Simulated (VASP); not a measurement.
A run of VASP 6.6.1 is set up as follows.

Contents of POSCAR:

```
H                                       
1.0
   11.1715072411      0.0000000000      0.0000000000
    0.0000000000     11.6715072411      0.0000000000
    0.0000000000      0.0000000000     12.1715072411
  H             
     2
Selective dynamics
Direct
     0.5029840055999983    0.4878045314999966    0.5275852130999965   F   F   F
     0.4972158830805482    0.5196554777098372    0.4742661171400267   T   T   T
```

The input INCAR.step1:

```
SYSTEM = H
ALGO = Normal
EDIFF = 1E-5
ENCUT = 400
GGA = PE
ISIF = 2
ISMEAR = 0
ISYM = 0
LASPH = .TRUE.
LREAL = .FALSE.
LWAVE = .TRUE.
NELM = 60
PREC = Accurate
SIGMA = 0.01
TIME = 0.4
```

Contents of INCAR.step2:

```
SYSTEM = H
ALGO = Damped
EDIFF = 1E-6
ENCUT = 400
GGA = PE
HFSCREEN = 0.2
ISIF = 2
ISMEAR = 0
ISTART = 1
ISYM = 0
IVDW = 12
LASPH = .TRUE.
LCHARG = .FALSE.
LHFCALC = .TRUE.
LREAL = .FALSE.
LWAVE = .FALSE.
NELM = 60
PREC = Accurate
PRECFOCK = Fast
SIGMA = 0.01
TIME = 0.4
VDW_A1 = 0.383
VDW_A2 = 5.685
VDW_S6 = 1.0
VDW_S8 = 2.31
```

File KPOINTS:

```
k-points
0
G
  1 1 1
  0 0 0
```

Potentials or basis: VASP PAW PBE potentials, release 64 (H).

Run with:

```console
$ cat potpaw_PBE.64/H/POTCAR > POTCAR
$ cp INCAR.step1 INCAR
$ mpirun -np 4 vasp_gam > vasp.out
$ cp INCAR.step2 INCAR
$ mpirun -np 4 vasp_gam > vasp.out
```

Q: Predict the gap between the frontier levels.

A: 11.43 eV.

Q: Predict the largest force.

A: 0.201 eV/Å.

Q: Predict the dispersion energy per atom.

A: -0.001 eV.

Forces in eV/Å, atoms in the order of the input:
```
H   -0.028  0.086 -0.180
H    0.028 -0.086  0.180
```

Caveat: the PAW data sets were made with another functional, which shifts forces and pressure a little.

Cost: the HSE06+D3(BJ) single point behind this (2 atoms in its input) took 29 s on 4 MPI ranks of AMD EPYC 9R45 (Zen 5). The host was shared with other jobs.
